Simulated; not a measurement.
This TaTi structure is the end of a relaxation. The cell was found from a structure generator's guess, not taken from experiment.

All numbers below come from an electronic-structure code, DFT PBE, scalar-relativistic, plane waves, PAW. Cutoff 420 eV, Γ-centred mesh, Gaussian smearing, no spin polarisation.

```xyz
4
Lattice="1.4465 -2.5604 0.0000 1.4465 2.5604 0.0000 0.0000 0.0000 9.6245" Properties=species:S:1:pos:R:3 pbc="T T T"
Ti    1.4465    0.0000    7.2184
Ti    1.4465    0.0000    2.4061
Ta    0.7233    1.2802    4.8123
Ta    0.7233   -1.2802    0.0000
```

Energies over the elements count from the elements' standard structures at the same level, with no fitted energy shifts.

Problem. Find its symmetry and describe it.

Solution. Cccm (No. 66). Conventional cell: a = 2.893 Å, b = 5.121 Å, c = 9.625 Å. Ti is surrounded by 4 Ta at 2.82 Å, 6 Ti at 2.89–2.94 Å and 4 Ta at 3.48 Å; Ta has 4 Ti at 2.82 Å, 6 Ta at 2.89–2.94 Å and 4 Ti at 3.48 Å.

Problem. What is its formation energy per atom?

Solution. +0.08 eV/atom. The separate elements lie lower, so it is unstable against them.

Problem. Is it a metal?

Solution. Yes, bands cross the Fermi level on the 18×18×6 mesh.

The last run used an 18×18×6 mesh (in the run's order of axes) for its 4-atom cell and Gaussian smearing of 0.10 eV. Spin–orbit coupling, which can matter for Ta, is left out. Symmetry constrained the relaxation, so the result can be a saddle point.

Wall times with 4 atoms in the input, where recorded: PBE single point (2 runs), 3.1 to 17 s each; PBE cell relaxation, 99 s. They ran on one thread of Arm Neoverse V2. Launch command: `dft run input.yaml --threads 1 --pin off --max-ram 3072MiB --backend cpu --events-out ev --progress --plain --runs-dir out`. The times give a sense of scale, and aren't a controlled comparison. The hosts were shared, so the times are rough. The program was a development build.
